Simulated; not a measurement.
## TlCl: changes ranked by their effect on the gap on the k mesh

```yaml
crystal:
  lattice:
    - [0.00000, 3.26551, 3.26551]
    - [3.26551, 0.00000, 3.26551]
    - [3.26551, 3.26551, 0.00000]
  atoms:
    - { symbol: Tl, position: [0.00000, 0.00000, 0.00000] }
    - { symbol: Cl, position: [0.50000, 0.50000, 0.50000] }
```

Atoms are numbered in the order listed.

The structure comes from a relaxation in the same program, started in the rocksalt type, and has space group Fm-3m. Whether it is a known phase or the ground state wasn't checked.

Theory: DFT, PBE, all-electron LAPW, scalar-relativistic.

Settings: a Γ-centred 12×12×12 k mesh, Fermi–Dirac smearing of 0.05 eV, basis error target 1 meV/atom, no spin polarisation.

Spin–orbit coupling is off unless a change turns it on.

Spin–orbit coupling changes the gaps of such heavy atoms strongly.

In this reference run the gap on the k mesh is 2.56 eV. Each change below is made alone, on the same k mesh, with fractional coordinates held unless an atom is moved; x, y and z are the Cartesian axes.

Task: Order the changes by the shift of the gap on the k mesh, most negative first.
A. functional r2scan
B. spin-orbit coupling on
C. volume scaled by 1.025
D. volume scaled by 0.975
E. functional pbesol
F. volume scaled by 0.95

Result: B (-0.23 eV), F (-0.17 eV), E (-0.13 eV), D (-0.08 eV), C (+0.07 eV), A (+0.31 eV).

Time and hardware: 7 timed runs behind this (inputs of 2 atoms) took 16 s to 2 min of wall time each (median 19 s), on one thread of Arm Neoverse V1 (where recorded). Launch command: `dft run input.yaml --threads 1 --pin off --max-ram 2048MiB --backend cpu --events-out ev --progress --plain --runs-dir out`. Some hosts were shared with other jobs. The program was a development build.
